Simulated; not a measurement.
All numbers below come from DFT PBE, scalar-relativistic, plane waves, PAW. Settings: cutoff 420 eV, Γ-centred meshes spaced at most about 0.3 Å⁻¹, and about 0.25 Å⁻¹ or finer for metals (2π included), Gaussian smearing. No spin polarisation.

All energies are static (0 K, no zero-point motion).

Two relaxed structures of HfSi2B4:

1.

```xyz
7
Lattice="4.6799 0.0000 0.0000 0.0000 3.1889 0.0000 -0.2185 0.0000 5.2062" Properties=species:S:1:pos:R:3 pbc="T T T"
Hf    0.0000    1.5945    0.0000
Si    2.1013    1.5945    3.8358
Si    2.3601    1.5945    1.3704
B     3.4874    0.0000    3.5889
B     3.9943    0.0000    1.9099
B     0.9740    0.0000    1.6173
B     0.4671    0.0000    3.2963
```

2.

```xyz
7
Lattice="3.1797 0.0000 0.0000 0.0000 4.6024 0.0000 0.0000 0.0000 5.2671" Properties=species:S:1:pos:R:3 pbc="T T T"
Hf    1.5899    0.0000    0.0000
Si    1.5899    2.3012    3.9555
Si    1.5899    2.3012    1.3116
B     0.0000    3.7209    3.5154
B     0.0000    3.7209    1.7518
B     0.0000    0.8816    1.7518
B     0.0000    0.8816    3.5154
```

Task: Which would you expect to be lower, and how large is the difference?

Result: Cell 1 is lower, by 42 meV/atom. Cell 1 has space group P2/m (No. 10), 11.1 Å³/atom and no gap on its mesh; cell 2 has space group Pmmm (No. 47), 11.0 Å³/atom and no gap. Counting B atoms around Hf and Si (those within 1.25 times the shortest such distance or 1.15 times the sum of covalent radii, 1.27 where that leaves under three; a plus sign parts nearer from farther groups), cell 1 has Hf 8, Si 2+2 and cell 2 has Hf 8, Si 4. Cell 1 holds Si–Si pairs (shortest 2.48 Å) and B–B units of three or more atoms (shortest 1.69 Å); cell 2 holds B–B units of three or more atoms (shortest 1.76 Å). Even the lower one lies +0.04 eV/atom against the reference forms of the elements (uncorrected), so neither is stable at this level. Origin: cell 1, invented, then shaken at random and relaxed again; cell 2, invented.

Spin–orbit coupling, which can matter for Hf, is left out. Cells relaxed within their symmetry can be saddle points.
